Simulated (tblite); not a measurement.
## B₂SbN: one setting at a time in tblite

Simulated with tblite 0.8.0. This is a test of settings. The cell was built from a prototype and was relaxed with r2SCAN in plane waves (unnamed code). It may be hypothetical. All runs are without spin polarisation.

The symmetry is P-4m2 (No. 115, tetragonal); conventional cell a = 3.156 Å, c = 4.602 Å, 11.46 Å³ an atom. Around N lie 4 B at 1.78 Å; around B lie 2 N at 1.78 Å and 2 Sb at 2.17 Å; around Sb lie 4 B at 2.17 Å and 4 Sb at 3.16 Å.

The base run uses GFN2-xTB on a cluster of 72 atoms.

```python
import json
from ase import Atoms
from ase.build import make_supercell
from ase.units import Bohr, GPa, Hartree
from tblite.interface import Calculator

atoms = Atoms(['N', 'B', 'Sb', 'B'],
              cell=[[3.15631406, 0.0, 0.0], [0.0, 3.15631406, 0.0], [0.0, 0.0, 4.6016432]],
              scaled_positions=[[0.0, 0.0, 0.0], [0.0, 0.5, 0.822658617], [0.5, 0.5, 0.5], [0.5, 0.0, 0.177341383]],
              pbc=True)
cluster = make_supercell(atoms, [[3, 0, 0], [0, 3, 0], [0, 0, 2]])
calc = Calculator('GFN2-xTB', cluster.numbers, cluster.positions / Bohr, lattice=cluster.cell[:] / Bohr, periodic=cluster.pbc)
calc.set('temperature', 0.02 / Hartree)
calc.set('max-iter', 150)
res = calc.singlepoint()
levels = res.get('orbital-energies') * Hartree
nv = round(res.get('orbital-occupations').sum() / 2)
cells = len(cluster) // len(atoms)
out = {'energy_per_cell': res.get('energy') * Hartree / cells, 'homo': levels[nv - 1], 'lumo': levels[nv],
       'stress': (-res.get('virial') * Hartree / cluster.get_volume() / GPa).tolist(), 'charges': res.get('charges')[:len(atoms)].tolist(), 'electrons': 2 * nv / cells}
json.dump(out, open('results.json', 'w'))
for key, value in out.items():
    print(key, value)
```

Command: `python run.py`. It took 7.4 s on 1 thread of Arm Neoverse V1, on a shared host, peak memory 0.11 GiB.

It converged with a gap of 0.91 eV and a pressure of -7.96 GPa (positive in compression). xTB was fitted to molecules, so gaps, charges and pressures of solids can be far off.

Each further run moved one setting: mixer-damping (damping of the charge mixer); temperature (electronic temperature in eV); charge (charge of the whole cluster); cluster (size of the cluster in conventional cells). Changes are from the base run, which isn't itself converged in every setting; energies of another Hamiltonian, functional, basis or charge aren't compared, and those at a high electronic temperature are mostly its entropy term.

```csv
setting,how it ended,gap change (eV),energy change (meV/atom),pressure change (GPa),time (s)
mixer-damping = 0.7,converged,0.00,0.0,0.00,8
temperature = 0.3,converged,0.00,-7.8,0.45,7.8
temperature = 0.1,converged,0.00,-0.1,0.01,7.4
charge = 2.0 (poor on purpose),converged,–,–,–,8.9
cluster = 1x1x1 (poor on purpose),converged,0.04,2978.2,57.12,1.1
```

mixer-damping = 0.7 changes nothing that matters here. temperature = 0.1 changes nothing that matters here.

No spin-orbit coupling is included; it can move band edges with weight on the heavy atoms by tenths of an eV.
